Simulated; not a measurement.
All numbers below come from DFT PBE, scalar-relativistic, plane waves, PAW. Settings: cutoff 420 eV, Γ-centred meshes spaced at most about 0.3 Å⁻¹, and about 0.25 Å⁻¹ or finer for metals (2π included), Gaussian smearing. No spin polarisation.

All energies are static (0 K, no zero-point motion).

Compare these two cells of Ga3P, each relaxed at this level.

A.

```yaml
crystal:
  lattice:
    - [3.90093, 0.00000, 0.00000]
    - [-1.95046, 3.37830, 0.00000]
    - [0.00000, 0.00000, 12.61975]
  atoms:
    - { symbol: Ga, position: [0.00000, 0.00000, 0.21195] }
    - { symbol: Ga, position: [0.33333, 0.66667, 0.46558] }
    - { symbol: Ga, position: [0.66667, 0.33333, 0.95158] }
    - { symbol: Ga, position: [0.00000, 0.00000, 0.67903] }
    - { symbol: Ga, position: [0.33333, 0.66667, 0.79631] }
    - { symbol: Ga, position: [0.66667, 0.33333, 0.56786] }
    - { symbol: P, position: [0.33333, 0.66667, 0.27542] }
    - { symbol: P, position: [0.00000, 0.00000, 0.02226] }
```

B.

```yaml
crystal:
  lattice:
    - [6.82845, 0.00000, 0.00000]
    - [0.00000, 7.43783, 0.00000]
    - [0.00000, 0.00000, 6.05362]
  atoms:
    - { symbol: Ga, position: [0.13818, 0.75000, 0.26514] }
    - { symbol: Ga, position: [0.63818, 0.75000, 0.23486] }
    - { symbol: Ga, position: [0.66000, 0.54654, 0.63618] }
    - { symbol: Ga, position: [0.66000, 0.95346, 0.63618] }
    - { symbol: Ga, position: [0.16000, 0.95346, 0.86382] }
    - { symbol: Ga, position: [0.16000, 0.54654, 0.86382] }
    - { symbol: Ga, position: [0.86182, 0.25000, 0.73486] }
    - { symbol: Ga, position: [0.36182, 0.25000, 0.76514] }
    - { symbol: Ga, position: [0.84000, 0.04654, 0.13618] }
    - { symbol: Ga, position: [0.34000, 0.04654, 0.36382] }
    - { symbol: Ga, position: [0.84000, 0.45346, 0.13618] }
    - { symbol: Ga, position: [0.34000, 0.45346, 0.36382] }
    - { symbol: P, position: [0.97218, 0.75000, 0.61957] }
    - { symbol: P, position: [0.47218, 0.75000, 0.88043] }
    - { symbol: P, position: [0.02782, 0.25000, 0.38043] }
    - { symbol: P, position: [0.52782, 0.25000, 0.11957] }
```

**Question.** Which would you expect to be lower, and how large is the difference?

**Answer.** A is lower, by 47 meV/atom. A has space group P3m1 (No. 156), 20.8 Å³/atom and no gap on its mesh; B has space group Pnma (No. 62), 19.2 Å³/atom and no gap. Counting Ga atoms around P (those within 1.25 times the shortest such distance or 1.15 times the sum of covalent radii, 1.27 where that leaves under three), A has P 4 and B has P 5. The lower one is the more open, so pressure narrows the difference. In A, Ga on its first site has 4 P at 2.39 Å and 12 Ga at 3.90–3.98 Å; around Ga on its second site lie 1 P at 2.40 Å and 3 Ga at 2.60 Å; around P on its first site lie 4 Ga at 2.39–2.40 Å; 5 more sites not described. In B, Ga on a site of symmetry m is surrounded by 1 P at 2.43 Å, 2 Ga at 2.67 Å, 2 Ga at 2.87 Å and 2 Ga at 3.10 Å; Ga on a site of symmetry 1 has 2 P at 2.47–2.62 Å, 3 Ga at 2.67–2.87 Å and 2 Ga at 3.03–3.10 Å; P has 5 Ga at 2.43–2.62 Å. Both come from invented guesses. The lowest form computed isn't among them: it has space group P-4m2 (No. 115), 22.5 Å³/atom and lies 40 meV/atom below the best shown.

Cells relaxed within their symmetry can be saddle points. Some types were kept out of the candidates beforehand, so the set may lack a known form.
